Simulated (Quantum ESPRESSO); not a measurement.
# PbS (Fm-3m): a volume series of phonon spectra, part 2 of 6

Aim: how the vibrations of PbS shift with volume, and the expansion that follows.

Quantum ESPRESSO 7.5; DFT LDA, scalar-relativistic, plane waves, GBRV ultrasoft pseudopotentials.

So far. Step 2 (Probe on a coarse mesh): The start is under -2.8 GPa at this level and looks like an insulator or semiconductor on this mesh.

The database entry behind the starting cell differs from later determinations by our own check (about 0.1 % short), so it need not match the best structure at ambient conditions.

## 3. Relaxation

The vibrations must be taken about the equilibrium of this functional, not about the starting cell, so the structure is relaxed.

relax.in reads:

```
 &control
    calculation='vc-relax',
    prefix='x',
    outdir='./tmp',
    pseudo_dir='./pseudo',
    tprnfor=.true.,
    tstress=.true.,
    forc_conv_thr=2.0d-05,
    etot_conv_thr=1.0d-07,
    nstep=40,
 /
 &system
    ibrav=0,
    nat=2,
    ntyp=2,
    ecutwfc=40.0,
    ecutrho=240.0,
    occupations='smearing',
    smearing='gaussian',
    degauss=0.002,
 /
 &electrons
    conv_thr=1.0d-11,
    mixing_beta=0.7,
    electron_maxstep=100,
 /
 &ions
 /
 &cell
    press_conv_thr=0.1,
 /
ATOMIC_SPECIES
 Pb    207.2000  Pb.upf
 S      32.0600  S.upf
CELL_PARAMETERS angstrom
     0.000000000    2.965750000    2.965750000
     2.965750000    0.000000000    2.965750000
     2.965750000    2.965750000    0.000000000
ATOMIC_POSITIONS crystal
 Pb     0.000000000   0.000000000   0.000000000
 S      0.500000000   0.500000000   0.500000000
K_POINTS automatic
 10 10 10 0 0 0
```

Run with:

```
$ OMP_NUM_THREADS=1 mpirun -n 8 pw.x -nk 8 -in relax.in > relax.out
```

What it wrote:

```text
[banner, memory and clock lines left out]
Program PWSCF v.7.5

     Message from routine setup:
     using ibrav=0 with symmetry is DISCOURAGED, use correct ibrav instead

     G-vector sticks info

     bravais-lattice index     =            0
     lattice parameter (alat)  =       7.9259  a.u.
     unit-cell volume          =     352.0710 (a.u.)^3
     number of atoms/cell      =            2
     number of atomic types    =            2
     number of electrons       =        20.00
     number of Kohn-Sham states=           14
     kinetic-energy cutoff     =      40.0000  Ry
     charge density cutoff     =     240.0000  Ry
     scf convergence threshold =      1.0E-11
     mixing beta               =       0.7000
     number of iterations used =            8  plain     mixing
     energy convergence thresh.=      1.0E-07
     force convergence thresh. =      2.0E-05
     press convergence thresh. =      1.0E-01
     Exchange-correlation=  SLA  PZ   NOGX NOGC
                           (   1   1   0   0   0   0   0)
     nstep                     =           40

     celldm(1)=   7.925897  celldm(2)=   0.000000  celldm(3)=   0.000000
     celldm(4)=   0.000000  celldm(5)=   0.000000  celldm(6)=   0.000000

     crystal axes: (cart. coord. in units of alat)
               a(1) = (   0.000000   0.707107   0.707107 )
               a(2) = (   0.707107   0.000000   0.707107 )
               a(3) = (   0.707107   0.707107   0.000000 )

     reciprocal axes: (cart. coord. in units 2 pi/alat)
               b(1) = ( -0.707107  0.707107  0.707107 )
               b(2) = (  0.707107 -0.707107  0.707107 )
               b(3) = (  0.707107  0.707107 -0.707107 )

     PseudoPot. # 1 for Pb read from file:
     ./pseudo/Pb.upf
     Pseudo is Ultrasoft + core correction, Zval = 14.0
     Using radial grid of  899 points,  6 beta functions with:
                l(1) =   0
                l(2) =   0
                l(3) =   1
                l(4) =   1
                l(5) =   2
                l(6) =   2
     Q(r) pseudized with  6 coefficients,  rinner =    1.000   1.000   1.000
                                                       1.000   1.000

     PseudoPot. # 2 for S  read from file:
     ./pseudo/S.upf
     Pseudo is Ultrasoft + core correction, Zval =  6.0
     Using radial grid of  907 points,  6 beta functions with:
                l(1) =   0
                l(2) =   0
                l(3) =   1
                l(4) =   1
                l(5) =   2
                l(6) =   2
     Q(r) pseudized with  8 coefficients,  rinner =    1.300   1.300   1.300
                                                       1.300   1.300

     atomic species   valence    mass     pseudopotential
     Pb               14.00   207.20000     Pb( 1.00)
     S                 6.00    32.06000     S ( 1.00)

     48 Sym. Ops., with inversion, found

   Cartesian axes

     site n.     atom                  positions (alat units)
         1        Pb     tau(   1) = (   0.0000000   0.0000000   0.0000000  )
         2        S      tau(   2) = (   0.7071068   0.7071068   0.7071068  )

     number of k points=    47  Gaussian smearing, width (Ry)=  0.0020
                       cart. coord. in units 2pi/alat
        k(    1) = (   0.0000000   0.0000000   0.0000000), wk =   0.0020000
        k(    2) = (   0.0707107   0.0707107  -0.0707107), wk =   0.0160000
        k(    3) = (   0.1414214   0.1414214  -0.1414214), wk =   0.0160000
        k(    4) = (   0.2121320   0.2121320  -0.2121320), wk =   0.0160000
        k(    5) = (   0.2828427   0.2828427  -0.2828427), wk =   0.0160000
        k(    6) = (  -0.3535534  -0.3535534   0.3535534), wk =   0.0080000
        k(    7) = (   0.1414214  -0.0000000   0.0000000), wk =   0.0120000
        k(    8) = (   0.2121320   0.0707107  -0.0707107), wk =   0.0480000
        k(    9) = (   0.2828427   0.1414214  -0.1414214), wk =   0.0480000
        k(   10) = (   0.3535534   0.2121320  -0.2121320), wk =   0.0480000
        k(   11) = (  -0.2828427  -0.4242641   0.4242641), wk =   0.0480000
        k(   12) = (  -0.2121320  -0.3535534   0.3535534), wk =   0.0480000
        k(   13) = (  -0.1414214  -0.2828427   0.2828427), wk =   0.0480000
        k(   14) = (  -0.0707107  -0.2121320   0.2121320), wk =   0.0480000
        k(   15) = (   0.0000000  -0.1414214   0.1414214), wk =   0.0240000
        k(   16) = (   0.2828427  -0.0000000   0.0000000), wk =   0.0120000
[...]
Dense  grid:    22219 G-vectors     FFT dimensions: (  40,  40,  40)

     Smooth grid:    12039 G-vectors     FFT dimensions: (  32,  32,  32)

     Check: negative core charge=   -0.000005

     Initial potential from superposition of free atoms

     starting charge      19.9982, renormalised to      20.0000

     negative rho (up, down):  1.668E-02 0.000E+00
     Starting wfcs are   13 randomized atomic wfcs +    1 random wfcs

     per-process dynamical memory:    31.1 Mb

     Self-consistent Calculation

     iteration #  1     ecut=    40.00 Ry     beta= 0.70
     Davidson diagonalization with overlap
     ethr =  1.00E-02,  avg # of iterations =  4.1

     Threshold (ethr) on eigenvalues was too large:
     Diagonalizing with lowered threshold

     Davidson diagonalization with overlap
     ethr =  5.72E-04,  avg # of iterations =  1.1

     negative rho (up, down):  1.551E-02 0.000E+00

     total energy              =    -188.14809374 Ry
     estimated scf accuracy    <       0.11170873 Ry

     iteration #  2     ecut=    40.00 Ry     beta= 0.70
     Davidson diagonalization with overlap
     ethr =  5.59E-04,  avg # of iterations =  2.1

     negative rho (up, down):  1.603E-02 0.000E+00

     total energy              =    -188.17434302 Ry
     estimated scf accuracy    <       0.10761653 Ry

     iteration #  3     ecut=    40.00 Ry     beta= 0.70
     Davidson diagonalization with overlap
     ethr =  5.38E-04,  avg # of iterations =  2.0

     negative rho (up, down):  1.592E-02 0.000E+00

     total energy              =    -188.19685397 Ry
     estimated scf accuracy    <       0.00054363 Ry

     iteration #  4     ecut=    40.00 Ry     beta= 0.70
     Davidson diagonalization with overlap
     ethr =  2.72E-06,  avg # of iterations =  6.0

     negative rho (up, down):  1.595E-02 0.000E+00

     total energy              =    -188.19705493 Ry
     estimated scf accuracy    <       0.00002373 Ry

     iteration #  5     ecut=    40.00 Ry     beta= 0.70
     Davidson diagonalization with overlap
     ethr =  1.19E-07,  avg # of iterations = 11.0

[...]
k(   47) = (  -0.7181088   0.2872435  -0.0000000), wk =   0.0240000

     Dense  grid:    21187 G-vectors     FFT dimensions: (  40,  40,  40)

     Smooth grid:    11575 G-vectors     FFT dimensions: (  32,  32,  32)

     Check: negative core charge=   -0.000005

     Initial potential from superposition of free atoms

     starting charge      19.9982, renormalised to      20.0000

[...]
Starting wfcs are   13 randomized atomic wfcs +    1 random wfcs

     per-process dynamical memory:    34.7 Mb

     Self-consistent Calculation

[...]
c_bands:  1 eigenvalues not converged
     c_bands:  2 eigenvalues not converged
     c_bands:  1 eigenvalues not converged
     c_bands:  2 eigenvalues not converged
     c_bands:  1 eigenvalues not converged
[...]
c_bands:  1 eigenvalues not converged
[...]
c_bands:  1 eigenvalues not converged
[...]
c_bands:  1 eigenvalues not converged
     c_bands:  2 eigenvalues not converged
[...]
total energy              =    -188.19857941 Ry
[...]
iteration # 13     ecut=    40.00 Ry     beta= 0.70
     Davidson diagonalization with overlap
     ethr =  1.00E-13,  avg # of iterations =  1.1

[...]
total energy              =    -188.19857941 Ry
     estimated scf accuracy    <          1.3E-11 Ry

     iteration # 14     ecut=    40.00 Ry     beta= 0.70
     Davidson diagonalization with overlap
     ethr =  1.00E-13,  avg # of iterations =  1.0

[...]
total energy              =    -188.19857941 Ry
     estimated scf accuracy    <          8.9E-12 Ry

     iteration # 15     ecut=    40.00 Ry     beta= 0.70
     Davidson diagonalization with overlap
     ethr =  1.00E-13,  avg # of iterations =  1.0

     negative rho (up, down):  1.615E-02 0.000E+00

     total energy              =    -188.19857941 Ry
     estimated scf accuracy    <          7.4E-12 Ry

     iteration # 16     ecut=    40.00 Ry     beta= 0.70
     Davidson diagonalization with overlap
     ethr =  1.00E-13,  avg # of iterations =  1.0

     negative rho (up, down):  1.615E-02 0.000E+00

     total energy              =    -188.19857941 Ry
     estimated scf accuracy    <          7.0E-12 Ry

     iteration # 17     ecut=    40.00 Ry     beta= 0.70
     Davidson diagonalization with overlap
     ethr =  1.00E-13,  avg # of iterations =  1.0

     negative rho (up, down):  1.615E-02 0.000E+00

     total energy              =    -188.19857941 Ry
     estimated scf accuracy    <          6.9E-12 Ry

     iteration # 18     ecut=    40.00 Ry     beta= 0.70
     Davidson diagonalization with overlap
     ethr =  1.00E-13,  avg # of iterations =  1.0

     negative rho (up, down):  1.615E-02 0.000E+00

     total energy              =    -188.19857941 Ry
     estimated scf accuracy    <          7.7E-12 Ry

     iteration # 19     ecut=    40.00 Ry     beta= 0.70
     Davidson diagonalization with overlap
     ethr =  1.00E-13,  avg # of iterations =  1.0

     negative rho (up, down):  1.615E-02 0.000E+00

     total energy              =    -188.19857941 Ry
     estimated scf accuracy    <          6.5E-12 Ry

     iteration # 20     ecut=    40.00 Ry     beta= 0.70
     Davidson diagonalization with overlap
     ethr =  1.00E-13,  avg # of iterations =  1.0

     negative rho (up, down):  1.615E-02 0.000E+00

     End of self-consistent calculation

          k = 0.0000 0.0000 0.0000 (  1459 PWs)   bands (ev):

[...]
k = 0.2872 0.1436-0.1436 (  1424 PWs)   bands (ev):

[...]
k = 0.3591 0.2154-0.2154 (  1436 PWs)   bands (ev):

[...]
k = 0.0000-0.1436 0.1436 (  1432 PWs)   bands (ev):

[...]
k = 0.2872 0.0000-0.0000 (  1435 PWs)   bands (ev):

[...]
k = 0.3591 0.0718-0.0718 (  1431 PWs)   bands (ev):

[...]
k = 0.4309 0.1436-0.1436 (  1429 PWs)   bands (ev):

[...]
k = 0.0000-0.2872 0.2872 (  1430 PWs)   bands (ev):

[...]
k = 0.4309-0.0000 0.0000 (  1435 PWs)   bands (ev):

[...]
k = 0.5027 0.0718-0.0718 (  1429 PWs)   bands (ev):

[...]
k = 0.5745 0.0000-0.0000 (  1423 PWs)   bands (ev):

[...]
k = 0.0000-0.5745 0.5745 (  1432 PWs)   bands (ev):

[...]
k = 0.2872 0.1436 0.0000 (  1427 PWs)   bands (ev):

[...]
k = 0.3591 0.2154-0.0718 (  1430 PWs)   bands (ev):

[...]
k = 0.4309 0.1436 0.0000 (  1431 PWs)   bands (ev):

[...]
k =-0.2154-0.5027 0.6463 (  1444 PWs)   bands (ev):

[...]
k =-0.1436-0.4309 0.5745 (  1435 PWs)   bands (ev):

[...]
k =-0.0718-0.3591 0.5027 (  1440 PWs)   bands (ev):

[...]
k = 0.0000-0.2872 0.4309 (  1433 PWs)   bands (ev):

    -7.8120  -7.7480  -7.7343  -7.7009  -7.6949  -3.5536   0.6323   5.0438
[...]
k =-0.1436-0.5745 0.7181 (  1439 PWs)   bands (ev):

    -7.8915  -7.7622  -7.7153  -7.6812  -7.6745  -3.2255   1.1356   4.4087
[...]
k =-0.0718-0.5027 0.6463 (  1438 PWs)   bands (ev):

    -7.8886  -7.7512  -7.7228  -7.6905  -7.6707  -3.0319   0.9030   3.9941
[...]
k =-0.0000-0.4309 0.5745 (  1441 PWs)   bands (ev):

    -7.8655  -7.7380  -7.7292  -7.7060  -7.6751  -3.0348   0.6180   4.1120
     5.2892   7.4578  11.3676  13.0971  13.8215  16.1216

          k =-0.7181 0.1436-0.0000 (  1428 PWs)   bands (ev):

    -7.9166  -7.7649  -7.7101  -7.6778  -7.6668  -2.9850   1.3058   3.5636
     5.0781   6.0867  12.8142  13.5479  14.4787  15.2228

          k =-0.1436-0.4309 0.7181 (  1452 PWs)   bands (ev):

    -7.8619  -7.7375  -7.7359  -7.7024  -7.6749  -3.1283   0.6830   4.6744
     4.7571   7.6879  11.1963  13.2904  13.4714  16.3130

          k =-0.0718-0.3591 0.6463 (  1434 PWs)   bands (ev):

    -7.8669  -7.7375  -7.7206  -7.7200  -7.6707  -3.0131   0.6633   4.4300
     4.5472   7.9620  10.9457  13.4857  13.5928  16.4195

          k =-0.7181 0.2872-0.0000 (  1436 PWs)   bands (ev):

    -7.8838  -7.7390  -7.7283  -7.7057  -7.6668  -2.9584   0.8686   3.9712
     4.5405   7.5934  11.5306  13.3247  13.9469  16.3943

     the Fermi energy is     9.1310 ev

!    total energy              =    -188.19857941 Ry
     estimated scf accuracy    <          1.8E-14 Ry
     smearing contrib. (-TS)   =      -0.00000284 Ry
     internal energy E=F+TS    =    -188.19857657 Ry

     The total energy is F=E-TS. E is the sum of the following terms:
     one-electron contribution =     -34.28974088 Ry
     hartree contribution      =      30.59844459 Ry
     xc contribution           =     -71.54699491 Ry
     ewald contribution        =    -112.96028537 Ry

     convergence has been achieved in  20 iterations

     negative rho (up, down):  1.615E-02 0.000E+00

     Forces acting on atoms (cartesian axes, Ry/au):

     atom    1 type  1   force =    -0.00000000    0.00000000   -0.00000000
     atom    2 type  2   force =    -0.00000000   -0.00000000    0.00000000

     Total force =     0.000000     Total SCF correction =     0.000000

     Computing stress (Cartesian axis) and pressure

     negative rho (up, down):  1.615E-02 0.000E+00
          total   stress  (Ry/bohr**3)                   (kbar)     P=        0.17
   0.00000114   0.00000000  -0.00000000            0.17        0.00       -0.00
   0.00000000   0.00000114   0.00000000            0.00        0.17        0.00
  -0.00000000   0.00000000   0.00000114           -0.00        0.00        0.17

     XML data file, charge density, pseudopotentials, collected wavefunctions
```

It took 35 s on 8 MPI ranks of Intel Xeon at 2.70GHz, shared host; 4.6 min of CPU time.

Relaxation path:

| step | energy less that of the first step (eV) | largest force (eV/Å) | volume (Å³) |
| --- | --- | --- | --- |
| 1 | 0.0000 | 0.0000 | 52.17 |
| 2 | -0.0105 | 0.0000 | 51.45 |
| 3 | -0.0195 | 0.0000 | 50.38 |
| 4 | -0.0206 | 0.0000 | 49.78 |
| 5 | -0.0206 | 0.0000 | 49.81 |
| 6 | -0.0206 | 0.0000 | 49.81 |
| 7 | -0.0202 | 0.0000 | 49.81 |

| conventional cell, symmetrised | before | after | change |
| --- | --- | --- | --- |
| a (Å) | 5.931 | 5.841 | -1.5 % |
| b (Å) | 5.931 | 5.841 | -1.5 % |
| c (Å) | 5.931 | 5.841 | -1.5 % |
| volume (Å³/atom) | 26.09 | 24.91 | -4.5 % |

Final coordinates:

```
CELL_PARAMETERS angstrom
0.00000 2.92031 2.92031
2.92031 0.00000 2.92031
2.92031 2.92031 0.00000
ATOMIC_POSITIONS crystal
Pb 0.00000 0.00000 0.00000
S 0.50000 0.50000 0.50000
```

This step gave:

```yaml
volume_per_atom: 24.91 Å³
pressure: 0.017 GPa
gap_on_the_k_mesh: 0.05840 eV
```

After the last step pw.x solved the final cell once more on a basis chosen for it, which moves the energy without moving the atoms.

[end of part 2 of 6]

[Logs are printed without paths, hosts, clocks, repeated set-up lines and the standing remarks that a program may print on its own settings, such as how far it seeks lower states.]

[Hosts, paths, dates, database ids (printed as entryN), source tags and the programs' standing remarks are cut or masked in the printed files.]

[A step with changed settings may run another functional than the one named; its input shows which.]

[Of the runs on displaced cells, only some may be shown.]
